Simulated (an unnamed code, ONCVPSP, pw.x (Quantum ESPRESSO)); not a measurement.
pw.x on fcc Nb: one setting changed

Potential: optimised norm-conserving Vanderbilt (ONCV), ONCVPSP 4.0.1.1 (patched build), LDA (Perdew-Wang 92); core [Ar] 3d10 4s2, reference 4p6 4d4 5s1; waves: 5s: rc 3.20 bohr, ncon 4, nbas 7, qcut 2.2 1/bohr, 3 projectors, debl 2.7 Ha; 4p: rc 2.10 bohr, ncon 4, nbas 8, qcut 5.5 1/bohr, 2 projectors, debl 1.1 Ha; 4d: rc 1.90 bohr, ncon 4, nbas 9, qcut 5.7 1/bohr, 2 projectors, debl 0.5 Ha; local part: polynomial inside 1.30 bohr (lpopt 5, dvloc0 1 Ha); core correction: polynomial model core, fcfact 0.6. In the p channel the program set the typed energies aside and used -1.272, 0.250 Ha.

The reference run (k-mesh 14³, cutoffs 60/240 Ry, Fermi–Dirac 0.01 Ry, mixing_beta 0.4, conv_thr 1e-9, no spin) gives 0.26 GPa at 17.697 Å³/atom, where all-electron LAPW gives 0.54 GPa. This run, with its own iteration cap, changes smearing to fermi, a wrong or extreme entry chosen on purpose.

```
&control
  calculation='scf', prefix='x', pseudo_dir='./', outdir='./tmp', tstress=.true., disk_io='none'
/
&system
  ibrav=0, nat=1, ntyp=1, ecutwfc=60, ecutrho=240, nbnd=13,
  occupations='smearing', smearing='fermi', degauss=0.01
/
&electrons
  conv_thr=1e-09, mixing_beta=0.4, electron_maxstep=70
/
ATOMIC_SPECIES
Nb 1.0 Nb.UPF
CELL_PARAMETERS angstrom
  0.00000000 2.06834613 2.06834613
  2.06834613 0.00000000 2.06834613
  2.06834613 2.06834613 0.00000000
ATOMIC_POSITIONS crystal
Nb 0.0000 0.0000 0.0000
K_POINTS automatic
14 14 14 0 0 0
```

```bash
pw.x < Nb.scf.in > Nb.scf.out
```

How does the run end?

It stops with "set_occupations: smearing fermi unknown".

```
Error in routine  set_occupations (1):
      smearing fermi unknown
```

The run took about 0.6 s on one core of a shared host (Intel(R) Xeon(R) 6975P-C, 192 threads, 378 GiB, load 94).

The version of Quantum ESPRESSO was 7.5.
